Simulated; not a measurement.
These are results of DFT PBE, scalar-relativistic, plane waves, PAW, not measurements. Settings: cutoff 420 eV, Γ-centred meshes spaced at most about 0.3 Å⁻¹, and about 0.25 Å⁻¹ or finer for metals (2π included), Gaussian smearing. Spin is collinear in cells that carry moments; the others ran without spin or lost their moments.

Each guess is relaxed in cell and atoms at zero pressure, on a coarse mesh first where it starts far from rest and then on a converged one. The steps can't lower the symmetry of the start, but it can rise. Energies are static (0 K, no zero-point motion).

Two unrelaxed guesses for AlV3N4:

A. (collinear spin from parallel moments)

Space group Pm-3m (No. 221). a = 4.616 Å, b = 4.616 Å, c = 4.616 Å, α = 90.00°, β = 90.00°, γ = 90.00°
| atom | site | symmetry | x | y | z |
| --- | --- | --- | --- | --- | --- |
| Al | 1b | m-3m | 0.5000 | 0.5000 | 0.5000 |
| V | 3d | 4/mm.m | 0.5000 | 0.0000 | 0.0000 |
| N | 3c | 4/mm.m | 0.0000 | 0.5000 | 0.5000 |
| N | 1a | m-3m | 0.0000 | 0.0000 | 0.0000 |

B. (collinear spin from parallel moments)

Space group P-43m (No. 215). a = 4.616 Å, b = 4.616 Å, c = 4.616 Å, α = 90.00°, β = 90.00°, γ = 90.00°
| atom | site | symmetry | x | y | z |
| --- | --- | --- | --- | --- | --- |
| Al | 1b | -43m | 0.5000 | 0.5000 | 0.5000 |
| V | 3d | -42.m | 0.5000 | 0.0000 | 0.0000 |
| N | 4e | .3m | 0.7500 | 0.2500 | 0.7500 |

Question: Do they relax into the same structure? If not, which is lower?

Answer: No. A ends lower, by 82 meV/atom. A: Pm-3m at 12.3 Å³/atom → Pm-3m at 8.7 Å³/atom; B: P-43m at 12.3 Å³/atom → P-43m at 10.8 Å³/atom. Counting N atoms around Al and V (those within 1.25 times the shortest such distance or 1.15 times the sum of covalent radii), the end of A has Al 6, V 6 and the end of B has Al 4, V 4. End of A. Conventional cell: a = 4.118 Å. Around Al lie 6 N at 2.06 Å and 12 V at 2.91 Å; V has 6 N at 2.06 Å, 4 Al at 2.91 Å and 8 V at 2.91 Å; N on a site of symmetry 4/mmm is surrounded by 2 Al at 2.06 Å and 4 V at 2.06 Å; 1 more site not described. End of B. Conventional cell: a = 4.427 Å. Al has 4 N at 1.89 Å; around V lie 4 N at 1.92 Å; N is surrounded by 1 Al at 1.89 Å and 3 V at 1.92 Å.

Ends held by symmetry can be saddle points. Neither end is the lowest form computed: that has Al and V ordered on rock salt sites, space group P4/mmm (No. 123) and lies 83 meV/atom below the better end. The magnetic state reached may not be the lowest. Some candidate types were left out of the draw beforehand, so a known form may be missing.
